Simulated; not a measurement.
# Na started on a Mg site in zincblende MgTe, 64 atoms, charge +1

Level of theory: DFT, PBEsol, PAW, plane waves.

Command:

```sh
dft run in.yaml --threads 8 --pin off --max-ram 118750MiB --runs-dir r --events-out ev --progress --plain --backend cuda --devices 0,
```

The input less its lattice and atoms (starting moments on atoms near the defect: 2 μB in all):

```yaml
crystal:
  symmetry: { detect: false }
kpoints:
  mp_grid: { grid: [1, 1, 1], shift: [0.25, 0.25, 0.25] }
hamiltonian:
  xc: pbesol
total_charge: 1
magnetization:
  spin_polarized: true
scf:
  occupations: { method: fermi_dirac, width: 0.01 }
relax:
  f_tol: 0.03
  max_steps: 80
  escape_saddle: false
  adjacent_minimum: "off"
output:
  forces: true
  eigenvalues: true
  populations: true
  charged_corrections: { epsilon: 7 }
```

Start:

```xyz
64
Lattice="12.8776 0.0000 0.0000 0.0000 12.8776 0.0000 0.0000 0.0000 12.8776" Properties=species:S:1:pos:R:3 pbc="T T T"
Mg   12.8708   12.8600    0.0158
Mg   12.8539   12.8393    6.4314
Mg   12.8341    6.4754    0.0261
Mg    0.0083    6.4082    6.4299
Mg    6.4313    0.0230   12.8732
Mg    6.4479    0.0021    6.4247
Mg    6.4504    6.4415    0.0047
Mg    3.2225    3.2298    0.0066
Mg    3.2475    3.2358    6.4573
Mg    3.2493    9.6641   12.8699
Mg    3.2349    9.6569    6.4250
Mg    9.6453    3.2045   12.8678
Mg    9.6577    3.2192    6.4263
Mg    9.6594    9.6408   12.8734
Mg    9.6332    9.6443    6.4348
Mg    3.1806    0.0010    3.2055
Mg    3.2488    0.0257    9.6458
Mg    3.2222    6.4393    3.2377
Mg    3.2645    6.4258    9.6371
Mg    9.6826   12.8652    3.2373
Mg    9.6606    0.0161    9.6677
Mg    9.6241    6.4459    3.2136
Mg    9.6776    6.4266    9.6643
Mg   12.8491    3.1999    3.2409
Mg    0.0265    3.2150    9.6532
Mg   12.8578    9.6738    3.2090
Mg   12.8452    9.6999    9.6723
Mg    6.3906    3.2352    3.2313
Mg    6.4874    3.2133    9.6772
Mg    6.4982    9.6873    3.2168
Mg    6.4283    9.6448    9.6529
Na    6.4356    6.4753    6.4491
Te    1.5691    1.6287    1.6118
Te    1.6356    1.6225    8.0560
Te    1.6062    8.0654    1.6163
Te    1.5692    8.0970    8.0486
Te    8.0541    1.6081    1.6296
Te    8.0824    1.6399    8.0357
Te    8.0529    8.0781    1.6344
Te    8.0417    8.0245    8.0401
Te    4.8494    4.8178    1.6101
Te    4.8329    4.8543    8.0506
Te    4.8330   11.2580    1.6091
Te    4.8025   11.2667    8.0813
Te   11.3030    4.8311    1.6503
Te   11.2690    4.8613    8.0283
Te   11.2475   11.2175    1.6021
Te   11.3026   11.2873    8.0263
Te    4.8469    1.5847    4.8031
Te    4.8379    1.6007   11.2735
Te    4.8151    8.0603    4.8340
Te    4.8422    8.0552   11.2694
Te   11.2873    1.6014    4.8038
Te   11.2698    1.5932   11.2491
Te   11.2798    8.0667    4.8090
Te   11.2477    8.0681   11.2961
Te    1.6018    4.8476    4.8177
Te    1.6190    4.8391   11.2584
Te    1.6052   11.2586    4.8152
Te    1.5992   11.3063   11.2602
Te    8.0778    4.8522    4.8136
Te    8.0368    4.8098   11.2329
Te    8.0000   11.2503    4.8242
Te    8.0128   11.2420   11.2866
```

Steps:

```csv
step,energy less the first (eV),largest force component (eV/Å)
start,0.000,0.640
1,-0.453,0.212
2,-0.486,0.220
3,-0.536,0.051
4,-0.540,0.022
5,-0.542,0.007
6,-0.543,0.003
```

A structure on the way, about -0.49 eV from the start:

```
Mg Na Te
1.0
    12.87762    0.00000    0.00000
     0.00000   12.87762    0.00000
     0.00000    0.00000   12.87762
Mg Na Te
31 1 32
Direct
  0.00072 0.00136 0.00060
  0.99764 0.00194 0.50298
  0.00065 0.50236 0.99838
  0.99818 0.50011 0.50064
  0.50238 0.00010 0.99975
  0.50109 0.99804 0.49934
  0.49996 0.50098 0.99831
  0.25157 0.25215 0.00225
  0.24411 0.24404 0.49637
  0.25173 0.74942 0.99928
  0.24788 0.75618 0.50391
  0.75079 0.25309 0.99869
  0.75433 0.24578 0.50727
  0.75111 0.75103 0.99984
  0.74793 0.74935 0.50769
  0.25178 0.00232 0.25266
  0.25164 0.99837 0.75027
  0.24515 0.49700 0.24279
  0.24737 0.50530 0.75575
  0.75050 0.99987 0.25298
  0.75114 0.99967 0.74903
  0.75413 0.50483 0.24664
  0.74809 0.50759 0.74984
  0.00347 0.25154 0.25093
  0.99693 0.25147 0.75008
  0.99848 0.75147 0.25228
  0.00015 0.74940 0.75085
  0.49828 0.24445 0.24452
  0.50410 0.24810 0.75526
  0.50474 0.75572 0.24650
  0.50842 0.74839 0.74780
  0.49581 0.49590 0.49378
  0.12620 0.12509 0.12528
  0.12304 0.12340 0.62900
  0.12213 0.62907 0.12352
  0.12484 0.62537 0.62438
  0.62950 0.12318 0.12266
  0.62335 0.12327 0.62609
  0.62487 0.62564 0.12333
  0.62334 0.62223 0.62257
  0.37725 0.37619 0.12446
  0.35736 0.35823 0.64053
  0.37286 0.87797 0.12377
  0.37780 0.87458 0.62692
  0.87810 0.37425 0.12406
  0.87368 0.37783 0.62738
  0.87500 0.87640 0.12514
  0.87647 0.87485 0.62610
  0.37693 0.12507 0.37652
  0.37314 0.12415 0.87732
  0.35736 0.64184 0.35649
  0.37746 0.62790 0.87377
  0.87717 0.12615 0.37352
  0.87459 0.12453 0.87570
  0.87394 0.62713 0.37722
  0.87582 0.62601 0.87601
  0.12507 0.37734 0.37609
  0.12380 0.37300 0.87651
  0.12279 0.87888 0.37463
  0.12491 0.87493 0.87578
  0.64190 0.35764 0.35903
  0.62661 0.37752 0.87479
  0.62749 0.87400 0.37656
  0.62632 0.87630 0.87546
```

End:

```
Mg Na Te
1.0
    12.87762    0.00000    0.00000
     0.00000   12.87762    0.00000
     0.00000    0.00000   12.87762
Mg Na Te
31 1 32
Direct
  0.00070 0.00090 0.00063
  0.99832 0.99857 0.50250
  0.99831 0.50279 0.99824
  0.00056 0.50096 0.50065
  0.50256 0.99857 0.99825
  0.50069 0.00080 0.50064
  0.50066 0.50095 0.00051
  0.25109 0.25133 0.00184
  0.24524 0.24552 0.49927
  0.25097 0.75099 0.99951
  0.24832 0.75503 0.50474
  0.75075 0.25120 0.99948
  0.75477 0.24860 0.50468
  0.75107 0.75129 0.99955
  0.74779 0.74805 0.50481
  0.25109 0.00216 0.25103
  0.25095 0.99981 0.75072
  0.24517 0.49951 0.24516
  0.24840 0.50493 0.75470
  0.75076 0.99980 0.25090
  0.75110 0.99986 0.75102
  0.75479 0.50492 0.24836
  0.74776 0.50508 0.74770
  0.00188 0.25131 0.25099
  0.99957 0.25119 0.75072
  0.99954 0.75102 0.25091
  0.99959 0.75130 0.75104
  0.49930 0.24547 0.24521
  0.50472 0.24862 0.75469
  0.50476 0.75501 0.24825
  0.50487 0.74806 0.74775
  0.48831 0.48877 0.48820
  0.12555 0.12577 0.12547
  0.12226 0.12250 0.62755
  0.12222 0.62787 0.12219
  0.12487 0.62629 0.62605
  0.62762 0.12251 0.12221
  0.62606 0.12508 0.62603
  0.62610 0.62626 0.12482
  0.62138 0.62164 0.62132
  0.37594 0.37617 0.12556
  0.35988 0.36010 0.64033
  0.37420 0.87764 0.12424
  0.37720 0.87630 0.62689
  0.87737 0.37445 0.12422
  0.87606 0.37742 0.62687
  0.87563 0.87589 0.12519
  0.87443 0.87466 0.62597
  0.37591 0.12584 0.37591
  0.37422 0.12455 0.87732
  0.35965 0.64084 0.35961
  0.37720 0.62718 0.87597
  0.87738 0.12454 0.37415
  0.87566 0.12548 0.87562
  0.87604 0.62718 0.37715
  0.87439 0.62623 0.87435
  0.12556 0.37616 0.37587
  0.12430 0.37444 0.87732
  0.12430 0.87763 0.37416
  0.12526 0.87586 0.87560
  0.64045 0.36002 0.35979
  0.62691 0.37746 0.87601
  0.62693 0.87628 0.37713
  0.62604 0.87468 0.87437
```

The calculation finished and met its thresholds.

Time: 24 s of wall time on one NVIDIA GB300 with 8 processor threads, on a host shared with other runs; peak host memory 2.5 GiB.

(1) How much energy did the relaxation gain, and which atom moved most?

The moment started at 2 μB and ended at 2.0 μB; no other spin state is shown. The one k point has no symmetry partners, which can distort the end along one axis.

Results:

(1) 0.54 eV in 6 steps, from a start with small random displacements; atom 42 (Te) moved 0.35 Å, the median atom 0.05 Å (drift of the whole cell removed).
